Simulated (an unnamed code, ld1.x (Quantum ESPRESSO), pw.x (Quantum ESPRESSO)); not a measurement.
# Equation-of-state test of one TM potential (caesium (Cs))

```
Element                 : Cs
Generator               : ld1.x (Quantum ESPRESSO) 7.5
Type                    : norm-conserving Troullier–Martins (Kleinman–Bylander form)
Functional              : PBE
Relativity              : scalar-relativistic
Frozen core             : [Xe]
Valence charge          : 1
Reference configuration : 5d0 6s0.5 6p0.5
Partial waves           : 6p (bound): rc 3.60 bohr; 5d (bound, empty): rc 4.20 bohr; 6s (bound): rc 3.35 bohr
Local potential         : the s channel
Core correction         : Bessel-smoothed model core inside 1.60 bohr
```

Atomic tests: cutoffs needed: 10 Ry and 18 Ry (the cutoffs (Ry, on a coarse ladder) from which the occupation-weighted sum of valence levels, in a spherical-Bessel basis at the reference potential, stays within 10 and 1 mRy of its value at 400 Ry); ghost test: ghost state, extra bound levels that the all-electron valence spectrum of the same l lacks: p at -22.8 eV; a true bound ghost makes a file unfit for plane-wave use (spherical-Bessel basis up to 400 Ry, 20 bohr box); largest excitation error: -8.0 meV (all-electron minus pseudo) for 5d1 6s0 6p0, out of 5 test configurations.

Crystal test: diamond Cs in pw.x 7.5, no spin, 8³ k-points, Fermi–Dirac smearing 0.01 Ry, cutoffs 50/200 Ry. The reference is all-electron LAPW (unnamed code) with the same functional, mesh and smearing; V0 and B0 come from Birch–Murnaghan fits to the pressures at five volumes. Errors are pseudo minus all-electron; Δ is the rms difference of the E(V) curves that follow from these fits, minima aligned, over ±6 % about the mean V0. Mesh and smearing are coarse, so the numbers serve the comparison and aren't converged zero-temperature values; the lattice is a test structure that the element need not adopt.

| V (Å³/atom) | P all-electron (GPa) | P pseudo (GPa) |
| --- | --- | --- |
| 178.799 | 0.03 | -0.28 |
| 183.505 | 0.01 | -0.25 |
| 188.210 | -0.00 | -0.23 |
| 192.915 | -0.02 | -0.20 |
| 197.620 | -0.03 | -0.18 |

All-electron: a0 = 11.452 Å (V0 = 187.74 Å³/atom), B0 = 0.6 GPa.

Pseudopotential: mean pressure error (GPa): -0.23. The pressure does not cross zero within the volumes sampled, so no fit is given. This is a poor potential for the solid. The pseudo pressure rises with volume over the whole range, a mechanical instability. Note: ghost state, extra bound levels that the all-electron valence spectrum of the same l lacks: p at -22.8 eV. A true bound ghost makes a file unfit for plane-wave use. The logarithmic derivative shows an extra or strongly shifted pseudo pole above the reference energy (s near 1.29 Ry).

Problem. At the middle volume, how do free energy and pressure move when the wave cutoff is lowered (ecutrho kept at four times it)?

Solution.

```
cutoff (Ry)  shift of F (meV/atom)  shift of P (GPa)
         22                  +76.5             -0.66
         30                  +15.0             +0.04
         40                  +10.9             +0.06
```

Input at the middle volume:

```
&control
  calculation='scf', prefix='x', pseudo_dir='./', outdir='./tmp', tstress=.true., disk_io='low'
/
&system
  ibrav=0, nat=2, ntyp=1, ecutwfc=50, ecutrho=200, nbnd=8,
  occupations='smearing', smearing='fd', degauss=0.01
/
&electrons
  conv_thr=1e-09, mixing_beta=0.4, electron_maxstep=70
/
ATOMIC_SPECIES
Cs 1.0 Cs.UPF
CELL_PARAMETERS angstrom
  0.00000000 5.73078653 5.73078653
  5.73078653 0.00000000 5.73078653
  5.73078653 5.73078653 0.00000000
ATOMIC_POSITIONS crystal
Cs 0.0000 0.0000 0.0000
Cs 0.2500 0.2500 0.2500
K_POINTS automatic
8 8 8 0 0 0
```

```bash
pw.x < Cs.scf.in > Cs.scf.out
```

Lines of the output:

```
Message from routine setup:
     using ibrav=0 with symmetry is DISCOURAGED, use correct ibrav instead
     lattice parameter (alat)  =      15.3154  a.u.
     unit-cell volume          =    2540.2081 (a.u.)^3
     number of electrons       =         2.00
     number of Kohn-Sham states=            8
     kinetic-energy cutoff     =      50.0000  Ry
     charge density cutoff     =     200.0000  Ry
     scf convergence threshold =      1.0E-09
     Exchange-correlation= PBE
     number of k points=    29  Fermi-Dirac smearing, width (Ry)=  0.0100
     iteration #  1     ecut=    50.00 Ry     beta= 0.40
     total energy              =     -33.62796874 Ry
     estimated scf accuracy    <       0.83693961 Ry
     iteration #  2     ecut=    50.00 Ry     beta= 0.40
     total energy              =     -33.43661299 Ry
     estimated scf accuracy    <       0.25241102 Ry
     iteration #  3     ecut=    50.00 Ry     beta= 0.40
     total energy              =     -33.47310700 Ry
     estimated scf accuracy    <       0.00165885 Ry
     iteration #  4     ecut=    50.00 Ry     beta= 0.40
     total energy              =     -33.47077460 Ry
     estimated scf accuracy    <       0.00411452 Ry
     iteration #  5     ecut=    50.00 Ry     beta= 0.40
     total energy              =     -33.47135273 Ry
     estimated scf accuracy    <       0.00000159 Ry
     iteration #  6     ecut=    50.00 Ry     beta= 0.40
     c_bands:  1 eigenvalues not converged
     c_bands:  1 eigenvalues not converged
     c_bands:  1 eigenvalues not converged
     total energy              =     -33.47137079 Ry
     estimated scf accuracy    <       0.00000048 Ry
     iteration #  7     ecut=    50.00 Ry     beta= 0.40
     total energy              =     -33.47137030 Ry
     estimated scf accuracy    <       0.00000096 Ry
     iteration #  8     ecut=    50.00 Ry     beta= 0.40
     total energy              =     -33.47137043 Ry
     estimated scf accuracy    <          4.8E-09 Ry
     iteration #  9     ecut=    50.00 Ry     beta= 0.40
     total energy              =     -33.47137044 Ry
     estimated scf accuracy    <          6.2E-09 Ry
     iteration # 10     ecut=    50.00 Ry     beta= 0.40
     total energy              =     -33.47137043 Ry
     estimated scf accuracy    <          9.2E-09 Ry
     iteration # 11     ecut=    50.00 Ry     beta= 0.40
     the Fermi energy is   -11.9974 ev
!    total energy              =     -33.47137043 Ry
     estimated scf accuracy    <          5.0E-12 Ry
     smearing contrib. (-TS)   =      -0.05051370 Ry
     The total energy is F=E-TS. E is the sum of the following terms:
     one-electron contribution =      -0.24937754 Ry
     hartree contribution      =       0.65493278 Ry
     xc contribution           =     -33.32899843 Ry
     ewald contribution        =      -0.49741354 Ry
     convergence has been achieved in  11 iterations
          total   stress  (Ry/bohr**3)                   (kbar)     P=       -2.26
```

The run at the middle volume (29 k-points, 11 iterations) took about 54 s on one core of a shared host (Intel(R) Xeon(R) 6975P-C, 192 threads, 756 GiB, load 51).
